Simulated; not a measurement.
## Lu on a Gd site in GdRh

All numbers are calculated (PBE, collinear spin, no spin-orbit coupling; PAW set soft_2, 420 eV, k-mesh 4×4×4), not measured.

The relaxed host crystal (no gap at this level of theory):

```cif
data_structure
_symmetry_space_group_name_H-M 'P 1'
_symmetry_Int_Tables_number 1
_cell_length_a 3.4640
_cell_length_b 3.4640
_cell_length_c 3.4640
_cell_angle_alpha 90.000
_cell_angle_beta 90.000
_cell_angle_gamma 90.000
_cell_volume 41.57
loop_
_atom_site_label
_atom_site_type_symbol
_atom_site_fract_x
_atom_site_fract_y
_atom_site_fract_z
_atom_site_occupancy
Gd1 Gd 0.00000 0.00000 0.00000 1
Rh1 Rh 0.50000 0.50000 0.50000 1
```

Supercell of 16 atoms, rows of the matrix [[0,2,0],[-2,1,0],[0,1,2]] times the cell vectors; Lu on a Gd site at (0.000, 0.000, 0.000) in fractions of the cell above. Atoms are relaxed at the host's cell. The cell loses 1 of its 8 Gd, so this is a heavily doped crystal.

How does the lattice relax around the defect?

Nearest atoms to the Lu atom: in the perfect crystal Rh 3.00 Å, Rh 3.00 Å, Rh 3.00 Å, Rh 3.00 Å, Rh 3.00 Å, Rh 3.00 Å, Rh 3.00 Å, Rh 3.00 Å; relaxed Rh 2.97 Å, Rh 2.97 Å, Rh 2.97 Å, Rh 2.97 Å, Rh 2.97 Å, Rh 2.97 Å, Rh 2.97 Å, Rh 2.97 Å.

| charge | moment of the cell (μB) | moment on Lu (μB) | 4f electrons on Lu | gap of the cell on the mesh (eV) |
| --- | --- | --- | --- | --- |
| 0 | 48.87 | 0.01 | 14.0 | 0.00 |

Formation energy of the neutral defect: -0.28 eV, taking atoms from and to the elements' standard states (no corrections for gases), so it belongs to those chemical potentials alone.

A negative value doesn't mean that the atoms enter by themselves: with the elements as reservoirs, compounds of them would form first.

Relaxed cell at charge 0:

```
GdRh Lu_Gd charge 0
1.0
     0.0000    6.9281    0.0000
    -6.9281    3.4640    0.0000
     0.0000    3.4640    6.9281
Lu Gd Rh
1 7 8
Direct
  0.5000 0.0000 0.0000
  0.2507 0.0000 0.4987
  0.0000 0.0000 0.0000
  0.7493 0.0000 0.5013
  0.2507 0.4987 0.0000
  0.7493 0.5013 0.0000
  0.5000 0.5000 0.5000
  0.0000 0.5000 0.5000
  0.4994 0.2474 0.2474
  0.2532 0.2474 0.7526
  0.0057 0.2474 0.2474
  0.7468 0.2474 0.7526
  0.2532 0.7526 0.2474
  0.7468 0.7526 0.2474
  0.5006 0.7526 0.7526
  0.9943 0.7526 0.7526
```

Caveats: Gd without a U keeps its half-filled shell, but its 4f levels lie too near the Fermi level; open f or d shells may hold a state above the lowest; small supercell, so energies and levels can be off by tenths of an eV; the atoms kept the symmetry of the start, so a distorted state could lie lower.

Wall-clock times, where recorded: PBE cell relaxation (2 atoms), 6 s; PBE single point (16 atoms), 40 s; PBE relaxation (16 atoms), 1.9 min. They ran on 8 threads of Arm Neoverse V1. Launch command: `dft run input.yaml --threads 8 --pin off --max-ram 14336MiB --backend cpu --events-out ev --progress --plain --runs-dir out`. Each time covers all that its run computed. The machines were shared with other jobs. The program was a development build.
